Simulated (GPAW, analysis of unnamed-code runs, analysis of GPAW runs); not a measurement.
**Reproducing a measured charge-transition level: Cd vacancy in CdTe (GPAW)**

How near does this set-up come to the measured charge-transition level? Subject: Cd vacancy in CdTe. Set-up: PBE, LCAO dzp, h 0.18, 32-site cell, PBE lattice, k: the single point 1/4 1/4 1/4 then 2x2x2 shifted, dielectric constants 7.1 and 10.2 (handbook). The model is a cell of 32 host atoms with 1 Cd taken out. The level is the Fermi energy at which two charge states have equal formation energy, after a correction for the images of the charge. An atomic-orbital basis is far cheaper than plane waves.

**The experiment.** (-1/-2) level above the valence-band top (the two values quoted disagree): 0.23 eV, by admittance spectroscopy (quoted in “First-principles calculation of band offsets, optical bowings, and defects in CdS, CdSe, CdTe, and their alloys”, 2000, Su-Huai Wei, S. B. Zhang, and Alex Zunger, quoting earlier work (1998)). The runs below try to reproduce this.

Calculated with GPAW 26.7.0; GPAW LCAO dzp PAW DFT, PBE; relaxation of all atoms of a defect supercell.

### 1. The starting structure

The cell holds 31 atoms: 15 Cd and 16 Te. Its edges and angles: a = 11.430 Å, b = 11.430 Å, c = 11.430 Å, α = 109.5°, β = 109.5°, γ = 109.5°. It derives from CdTe (space group F-43m). Nearest the centre at fractional (0.250, 0.500, 0.250): Te27 at 2.80 Å, Te21 at 2.82 Å, Te22 at 2.85 Å, Te18 at 2.85 Å, Cd10 at 4.57 Å, Cd3 at 4.58 Å, Cd8 at 4.59 Å, Cd4 at 4.61 Å. The cell carries charge −1.

The host's primitive cell comes from a first run (GPAW LCAO dzp PAW DFT, PBE; relaxation of cell and atoms of a defect-free cell): vectors of 4.666, 4.666 and 4.666 Å. That is 35.92 Å³ an atom, 5.6 % over the diffraction cell's volume. The supercell is built on it.

### 2. Relaxation, charge −1

Every later number rests on the structure around the defect, so the atoms are relaxed at the host's lattice first.

The input, run.py:

```python
import numpy as np
from ase.io import read, write
from ase.parallel import parprint, world
from gpaw import GPAW
from ase.optimize import BFGS

atoms = read('POSCAR')
magmoms = np.zeros(len(atoms))
magmoms[[17, 26, 21, 20]] = 1 / 4
atoms.set_initial_magnetic_moments(magmoms)
calc = GPAW(mode='lcao',
            h=0.18,
            basis='dzp',
            xc='PBE',
            kpts=[[0.25, 0.25, 0.25]],
            charge=-1,
            occupations={'name': 'fermi-dirac', 'width': 0.01, 'fixmagmom': True},
            nbands=147,
            convergence={'density': 1e-05, 'forces': 0.001},
            maxiter=150,
            symmetry='off',
            txt='gpaw.txt')
atoms.calc = calc
opt = BFGS(atoms, trajectory='relax.traj', logfile='-')
done = opt.run(fmax=0.02, steps=80)
parprint('Converged:', done)
energy = atoms.get_potential_energy()
forces = atoms.get_forces()
parprint(f'Energy: {energy:.6f} eV, largest force {np.linalg.norm(forces, axis=1).max():.4f} eV/A')
calc.write('gs.gpw')
write('final.xyz', atoms)
parprint('Moments:', atoms.get_magnetic_moments().round(3))
for s in range(calc.get_number_of_spins()):
    parprint('Levels (eV), spin', s, calc.get_eigenvalues(kpt=0, spin=s)[-16:].round(3))
```

The input, POSCAR:

```
Cd Te
 1.0000000000000000
    -6.5990413770391516    6.5990413770391507   -6.5990413770391507
     6.5990413770391507    6.5990413770391507    6.5990413770391507
     6.5990413770391507   -6.5990413770391516   -6.5990413770391516
 Cd  Te 
  15  16
Direct
 -0.0084239671632809  0.0006163651934142 -0.0055203411807997
  0.0024077060857631  0.2501027022902685  0.7423749748730499
  0.0025354633235802  0.5024054290213691  0.4932143616885801
  0.0079171239943666  0.7513298050204029  0.2477329865473636
  0.2455145777390415  0.0017325178993780  0.7560884871160667
  0.2401408200154226  0.2484200233324288  0.4975171727332056
  0.2538303910957957  0.7594695075261301  0.0084379208930719
  0.4959079415695953 -0.0085929886096433  0.4905484732683081
  0.5042766136215164  0.2577252093018045  0.2479502544739940
  0.4931133342243792  0.5008462568877721  0.0033317640150269
  0.5010292844126510  0.7596531629993830  0.7548278457646044
  0.7464718944885523  0.0045720567715596  0.2560542171719906
  0.7523475145275642  0.2599427192418555  0.0062228479858850
  0.7423598213644542  0.4914671225190141  0.7488383545776446
  0.7491969809351148  0.7465126081811921  0.5067948584618640
  0.0025267280718162  0.0045012455197538  0.7444073068698011
  0.0095086750555101  0.2505271530931896  0.5039656036707832
  0.0069299283149937  0.5070053400097813  0.2604232841194580
  0.0059524257288707  0.7602435397025096  0.0029535980321289
  0.2546093519450779  0.0081999258470749  0.4986582951424872
  0.2597586472742050  0.2582728698821327  0.2543309262344051
  0.2546237668798625  0.4940344713948145  0.0007315250016151
  0.2470393314364177  0.7396343060145143  0.7448340688269015
  0.4978894471430899  0.0031916491222845  0.2427746501917956
  0.5036805574557793  0.2518508272197424  0.0100604815206132
  0.5005478189110762  0.5051846271459584  0.7593208948794369
  0.4963203187931546  0.7491327170689870  0.4903187124026010
  0.7544332086873428  0.0033306695570201 -0.0053075818553309
  0.7467410231232893  0.2445386587534847  0.7395823832904145
  0.7441326686724743  0.4980301766598486  0.4901233959626262
  0.7498500124759021  0.7442019249622150  0.2549032171249951
```

Launch:

```bash
OMP_NUM_THREADS=1 mpirun -n 4 gpaw python run.py > stdout
```

The program printed:

```text
__  _  _
 | _ |_)|_||  |
 |__||  | ||/\| - 26.7.0

Input parameters:
  mode=LCAO(),
  basis={'default': 'dzp'},
  charge=-1,
  convergence={'density': 1e-05, 'forces': 0.001},
  h=0.18,
  kpts=KPoints(kpts=array([[0.25, 0.25, 0.25]])),
  maxiter=150,
  nbands=147,
  occupations=Occupations(name='fermi-dirac', width=0.01, fixmagmom=True),
  symmetry=Symmetry(point_group=False, time_reversal=False),
  xc=XC(name='PBE')

                                     Te

                                  Cd

                                        Cd
                             Te
                          Cd
                               Te  Te
                                     Te
                     TCd              Cd
                  Cd              Cd
                        Cd Te              Te
                                        Cd
             Te              TCd Te
                   Te
                                   TCd
                Cd       Te     Cd

                      Cd       Te
                           Te
                            Cd

Atoms  # Å, Bohr magnetons
|    | symbol |         x |         y |         z |    initial magnetic moments |
|----|--------|-----------|-----------|-----------|-----------------------------|
|  0 |     Cd |  0.023229 | -0.015094 |  0.096086 | ( 0.0000,  0.0000,  0.0000) |
|  1 |     Cd |  6.533513 | -3.232637 | -3.264414 | ( 0.0000,  0.0000,  0.0000) |
|  2 |     Cd |  6.553405 |  0.077384 |  0.043921 | ( 0.0000,  0.0000,  0.0000) |
|  3 |     Cd |  6.540611 |  3.375502 |  3.271011 | ( 0.0000,  0.0000,  0.0000) |
|  4 |     Cd |  3.380731 | -3.357865 | -6.598187 | ( 0.0000,  0.0000,  0.0000) |
|  5 |     Cd |  3.337771 | -0.059103 | -3.228502 | ( 0.0000,  0.0000,  0.0000) |
|  6 |     Cd |  3.392416 |  6.631126 |  3.281051 | ( 0.0000,  0.0000,  0.0000) |
|  7 |     Cd | -0.092073 | -0.021338 | -6.566372 | ( 0.0000,  0.0000,  0.0000) |
|  8 |     Cd |  0.009231 |  3.392248 | -3.263237 | ( 0.0000,  0.0000,  0.0000) |
|  9 |     Cd |  0.073016 |  6.537194 |  0.029043 | ( 0.0000,  0.0000,  0.0000) |
| 10 |     Cd |  6.687810 |  3.338155 | -3.274471 | ( 0.0000,  0.0000,  0.0000) |
| 11 |     Cd | -3.206115 |  3.266458 | -6.585540 | ( 0.0000,  0.0000,  0.0000) |
| 12 |     Cd | -3.208335 |  6.639080 | -3.290464 | ( 0.0000,  0.0000,  0.0000) |
| 13 |     Cd |  3.285964 |  3.200460 | -6.597267 | ( 0.0000,  0.0000,  0.0000) |
| 14 |     Cd |  3.326646 |  6.525889 | -3.362075 | ( 0.0000,  0.0000,  0.0000) |
| 15 |     Te |  4.925405 | -4.865997 | -4.899345 | ( 0.0000,  0.0000,  0.0000) |
| 16 |     Te |  4.916181 | -1.609703 | -1.735199 | ( 0.0000,  0.0000,  0.0000) |
| 17 |     Te |  5.018562 |  1.672936 |  1.581474 | ( 0.0000,  0.0000,  0.2500) |
| 18 |     Te |  4.997089 |  5.036668 |  4.958107 | ( 0.0000,  0.0000,  0.0000) |
| 19 |     Te |  1.664601 | -1.556377 | -4.916733 | ( 0.0000,  0.0000,  0.0000) |
| 20 |     Te |  1.668536 |  1.740171 | -1.688145 | ( 0.0000,  0.0000,  0.2500) |
| 21 |     Te |  1.584709 |  4.935599 |  1.575054 | ( 0.0000,  0.0000,  0.2500) |
| 22 |     Te |  8.165845 |  1.595909 | -1.664536 | ( 0.0000,  0.0000,  0.0000) |
| 23 |     Te | -1.662451 |  1.704575 | -4.866611 | ( 0.0000,  0.0000,  0.0000) |
| 24 |     Te | -1.595445 |  4.919393 | -1.728224 | ( 0.0000,  0.0000,  0.0000) |
| 25 |     Te |  5.041388 |  1.626080 | -4.980192 | ( 0.0000,  0.0000,  0.0000) |
| 26 |     Te |  4.903953 |  4.983163 | -1.567314 | ( 0.0000,  0.0000,  0.2500) |
| 27 |     Te | -4.991582 |  5.035540 | -4.921532 | ( 0.0000,  0.0000,  0.0000) |
| 28 |     Te |  1.566481 |  1.660961 | -8.194589 | ( 0.0000,  0.0000,  0.0000) |
| 29 |     Te |  1.610304 |  4.962739 | -4.858385 | ( 0.0000,  0.0000,  0.0000) |
| 30 |     Te |  1.644845 |  8.177194 | -1.719389 | ( 0.0000,  0.0000,  0.0000) |

Unit cell  # Å
| periodic |         x |         y |         z |   lengths |     angles |
|----------|-----------|-----------|-----------|-----------|------------|
|      yes | -6.599041 |  6.599041 | -6.599041 | 11.429875 | 109.471221 |
|      yes |  6.599041 |  6.599041 |  6.599041 | 11.429875 | 109.471221 |
|      yes |  6.599041 | -6.599041 | -6.599041 | 11.429875 | 109.471221 |

Number of symmetries: 1
Symmetry operations  # r_c * U_cc + t_c -> r_c
|   | kind |            matrix            |
|---|------|------------------------------|
| 0 |  E   |  1, 0, 0,  0, 1, 0,  0, 0, 1 |

BZ-sampling:
  Number of BZ points: 1
  Number of IBZ points: 1

K-points  # in reciprocal-cell coordinates
|   |                                coordinates |     weight |
|---|--------------------------------------------|------------|
| 0 | (  0.25000000,   0.25000000,   0.25000000) | 1.00000000 |

basis functions: 523
Spin-components: 2 (collinear spins)
Bands:           147
Projectors:      170
Spin-degeneracy: 1
Datatype:        <class 'complex'>

Density:
  Valence electrons: 276.0
  Components: 2
  Grid points: [52 52 52]
  Charge: -1.0  # |e|

Potential:
  Grid points: [52 52 52]

species:
  Cd:
    name:    Cadmium
    Z:       48.0
    valence: 12
    core:    36
    charge:  0.0  # [|e|]
    compensation charges:
      type: gauss
      rc: 0.38  # [Å]
      lmax: 2
    cutoffs:
      filter: 2.12  # [Å]
      core: 2.62  # [Å]
    projectors
    | kind |    occ | energy [eV] | rcut [Å] |
    |------|--------|-------------|----------|
    |   5s |  2.000 |      -5.655 |    1.191 |
    |   5p |  0.000 |      -1.186 |    1.228 |
    |   4d | 10.000 |     -11.739 |    1.164 |
    |    s |        |      21.556 |    1.191 |
    |    p |        |      26.026 |    1.228 |
    |    d |        |      15.473 |    1.164 |

    LCAO basis set for Cd:
      Name: dzp
      File: <dir>
      Number of radial functions: 7
      Number of spherical harmonics: 21
        l=0, rc=8.5781 Bohr: 5s-sz confined orbital
        l=1, rc=12.6406 Bohr: 5p-sz confined orbital
        l=2, rc=4.9062 Bohr: 4d-sz confined orbital
        l=0, rc=5.0625 Bohr: 5s-dz split-valence wave
        l=1, rc=7.7188 Bohr: 5p-dz split-valence wave
        l=2, rc=2.9844 Bohr: 4d-dz split-valence wave
        l=1, rc=8.5781 Bohr: p-type Gaussian polarization
      Number of RI-basis functions 0

  Te:
    name:    Tellurium
    Z:       52.0
    valence: 6
    core:    46
    charge:  0.0  # [|e|]
    compensation charges:
      type: gauss
      rc: 0.36  # [Å]
      lmax: 2
    cutoffs:
      filter: 2.09  # [Å]
      core: 3.17  # [Å]
    projectors
    | kind |    occ | energy [eV] | rcut [Å] |
    |------|--------|-------------|----------|
[...]
maximum number of iterations: 150

SCF iterations
|iter     | |      energy | eigst |  dens |force |  magmom |
|---------|-|-------------|-------|-------|------|---------|
|iter:   1| |  -62.138084c|      c|       |      |  +1.0000|
[...]
|iter:   8| |  -62.138074c|      c| -5.09c|-2.15 |  +1.0000|
[...]
|iter:  10| |  -62.138073c|      c| -5.45c|-2.42 |  +1.0000|
|iter:  11| |  -62.138074c|      c| -5.74c|-3.62c|  +1.0000|

Converged in 11 steps
SCF loop duration: 69.628 s (6.330 s/step)
Energy contributions relative to reference atoms: (reference = -5239247.709988)

Energy contributions:
  Kinetic:         298.338252
  Coulomb:        -255.201180
  Zero:              1.844567
  External:          0.000000
  Xc:             -107.110330
  Entropy:          -0.018765
  Spinorbit:         0.000000
  ----------------------------
  Free energy:     -62.147456
  Extrapolated:    -62.138074

dipole moment: (-56.928320, -54.751960, 152.605500)  # |e|*Ang

Total magnetic moment: (0.000000, 0.000000, 1.000001)

Local magnetic moments
|        x |        y |        z |
|----------|----------|----------|
[...]
Fermi levels: 4.065, 2.881
Eigenvalues  # (at kpt = [0.250, 0.250, 0.250])
| band index |      eig [eV] | occ [0-1] |      eig [eV] | occ [0-1] |
|------------|---------------|-----------|---------------|-----------|
[...]
|        ... |               |           |               |           |
[...]
Gap: 2.080 eV
Transition (v -> c):
  (s=1, k=0, n=138, [0.25, 0.25, 0.25]) -> (s=0, k=0, n=139, [0.25, 0.25, 0.25])
No difference between direct/indirect transitions

Forces  # eV/Ang
|        x |        y |        z |
|----------|----------|----------|
[...]
Te
                                  Cd

                                         Cd
                              Te
                           Cd
                                Te Te

                      Te             Te
                   Cd  Cd          Cd Cd
                            Te              Te
                         Cd              Cd
              Te              Te Te
                              Cd
                   Te               Te
                Cd               Cd  Cd
                         Te
                      Cd
                           Te  Te
                            Cd

Atoms  # Å, Bohr magnetons
|    | symbol |         x |         y |         z |    initial magnetic moments |
|----|--------|-----------|-----------|-----------|-----------------------------|
[...]
|  7 |     Cd | -0.057639 | -0.041311 | -6.679255 | ( 0.0000,  0.0000,  0.0033) |
|  8 |     Cd |  0.056302 |  3.239387 | -3.246179 | ( 0.0000,  0.0000,  0.0032) |
|  9 |     Cd |  0.069956 |  6.553563 |  0.095577 | ( 0.0000,  0.0000,  0.0032) |
| 10 |     Cd |  6.565017 |  3.423055 | -3.237889 | ( 0.0000,  0.0000,  0.0026) |
| 11 |     Cd | -3.300892 |  3.300664 | -6.598608 | ( 0.0000,  0.0000,  0.0014) |
| 12 |     Cd | -3.192654 |  6.676662 | -3.339566 | ( 0.0000,  0.0000,  0.0028) |
| 13 |     Cd |  3.310600 |  3.291189 | -6.592017 | ( 0.0000,  0.0000,  0.0015) |
| 14 |     Cd |  3.411454 |  6.553797 | -3.253069 | ( 0.0000,  0.0000,  0.0028) |
[...]
| 23 |     Te | -1.645026 |  1.641224 | -4.937516 | ( 0.0000,  0.0000,  0.0154) |
| 24 |     Te | -1.620488 |  4.966367 | -1.640552 | ( 0.0000,  0.0000,  0.0126) |
| 25 |     Te |  4.976928 |  1.660810 | -4.915792 | ( 0.0000,  0.0000,  0.0135) |
| 26 |     Te |  4.810252 |  4.817040 | -1.504715 | ( 0.0000,  0.0000,  0.0656) |
| 27 |     Te | -4.927212 |  4.991681 | -4.942738 | ( 0.0000,  0.0000,  0.0116) |
| 28 |     Te |  1.646828 |  1.656268 | -8.263359 | ( 0.0000,  0.0000,  0.0130) |
| 29 |     Te |  1.662579 |  4.959702 | -4.929952 | ( 0.0000,  0.0000,  0.0130) |
| 30 |     Te |  1.659416 |  8.230342 | -1.654404 | ( 0.0000,  0.0000,  0.0137) |

Unit cell  # Å
| periodic |         x |         y |         z |   lengths |     angles |
|----------|-----------|-----------|-----------|-----------|------------|
|      yes | -6.599041 |  6.599041 | -6.599041 | 11.429875 | 109.471221 |
|      yes |  6.599041 |  6.599041 |  6.599041 | 11.429875 | 109.471221 |
|      yes |  6.599041 | -6.599041 | -6.599041 | 11.429875 | 109.471221 |

Initialization done in: 2.169 s

convergence criteria:
- Maximum integral of absolute [dens]ity change: 1e-05 electrons / valence electron
- Maximum change in the atomic [forces] across last 2 cycles: 0.001 eV/Ang OR
Maximum error relative to the maximum force is below inf
- Maximum [total energy] change in last 3 cyles: 0.0005 eV / valence electron
- Maximum integral of absolute [eigenst]ate change: 4e-08 eV^2 / valence electron
maximum number of iterations: 150

SCF iterations
|iter     | |      energy | eigst |  dens |force |  magmom |
|---------|-|-------------|-------|-------|------|---------|
|iter:   1| |  -62.138233c|      c|       |      |  +1.0000|
|iter:   2| |  -62.138230c|      c| -3.86 |      |  +1.0000|
|iter:   3| |  -62.138227c|      c| -4.10 |      |  +1.0000|
|iter:   4| |  -62.138223c|      c| -4.25 |      |  +1.0000|
|iter:   5| |  -62.138223c|      c| -4.42 |      |  +1.0000|
|iter:   6| |  -62.138216c|      c| -4.65 |      |  +1.0000|
|iter:   7| |  -62.138221c|      c| -4.38 |      |  +1.0000|
|iter:   8| |  -62.138221c|      c| -4.99 |      |  +1.0000|
|iter:   9| |  -62.138220c|      c| -5.18c|-1.99 |  +1.0000|
|iter:  10| |  -62.138221c|      c| -4.95 |      |  +1.0000|
|iter:  11| |  -62.138221c|      c| -5.51c|-2.64 |  +1.0000|
|iter:  12| |  -62.138221c|      c| -5.73c|-3.39c|  +1.0000|

Converged in 12 steps
SCF loop duration: 74.492 s (6.208 s/step)
Energy contributions relative to reference atoms: (reference = -5239247.709988)

Energy contributions:
  Kinetic:         298.384208
  Coulomb:        -255.240163
  Zero:              1.844633
  External:          0.000000
  Xc:             -107.117511
  Entropy:          -0.018775
  Spinorbit:         0.000000
  ----------------------------
  Free energy:     -62.147608
  Extrapolated:    -62.138221

dipole moment: (-56.770122, -54.757463, 152.721094)  # |e|*Ang

Total magnetic moment: (0.000000, 0.000000, 1.000001)

Local magnetic moments
|        x |        y |        z |
|----------|----------|----------|
[...]
Fermi levels: 4.065, 2.881
Eigenvalues  # (at kpt = [0.250, 0.250, 0.250])
| band index |      eig [eV] | occ [0-1] |      eig [eV] | occ [0-1] |
|------------|---------------|-----------|---------------|-----------|
[...]
|        ... |               |           |               |           |
[...]
|        139 |         4.958 |     0.000 |         4.974 |     0.000 |
|        140 |         4.963 |     0.000 |         4.978 |     0.000 |
|        141 |         4.965 |     0.000 |         4.981 |     0.000 |
|        142 |         5.216 |     0.000 |         5.234 |     0.000 |
|        143 |         5.875 |     0.000 |         5.890 |     0.000 |
|        144 |         5.882 |     0.000 |         5.898 |     0.000 |
|        145 |         6.019 |     0.000 |         6.031 |     0.000 |
|        146 |         6.023 |     0.000 |         6.035 |     0.000 |

Gap: 2.081 eV
Transition (v -> c):
  (s=1, k=0, n=138, [0.25, 0.25, 0.25]) -> (s=0, k=0, n=139, [0.25, 0.25, 0.25])
No difference between direct/indirect transitions

Forces  # eV/Ang
|        x |        y |        z |
|----------|----------|----------|
[...]
| -0.00010 | -0.00106 | -0.00066 |  # Te  23
|  0.00477 |  0.00693 | -0.00346 |  # Te  24
|  0.00195 |  0.00200 | -0.00247 |  # Te  25
|  0.01180 |  0.00496 | -0.00870 |  # Te  26
| -0.01265 |  0.00539 |  0.00577 |  # Te  27
|  0.00268 |  0.00444 |  0.00873 |  # Te  28
| -0.00176 |  0.00588 |  0.00905 |  # Te  29
| -0.00520 | -0.00022 |  0.00460 |  # Te  30

# Writing to gs.gpw (mode='')
```

The job ended after 32 min (4 MPI ranks of Arm Neoverse V2, shared host; peak memory 4.1 GiB).

(Part 1 of 4 ends here.)

[Logs are printed without paths, hosts, clocks, repeated set-up lines and the standing remarks that a program may print on its own settings, such as how far it seeks lower states.]

[Hosts, paths, dates, database ids (printed as entryN), source tags and the programs' standing remarks are cut or masked in the printed files.]

[For some hosts the program warned that the k-mesh of the response run may be too coarse for force constants and the static dielectric constant; such warnings are not shown here.]
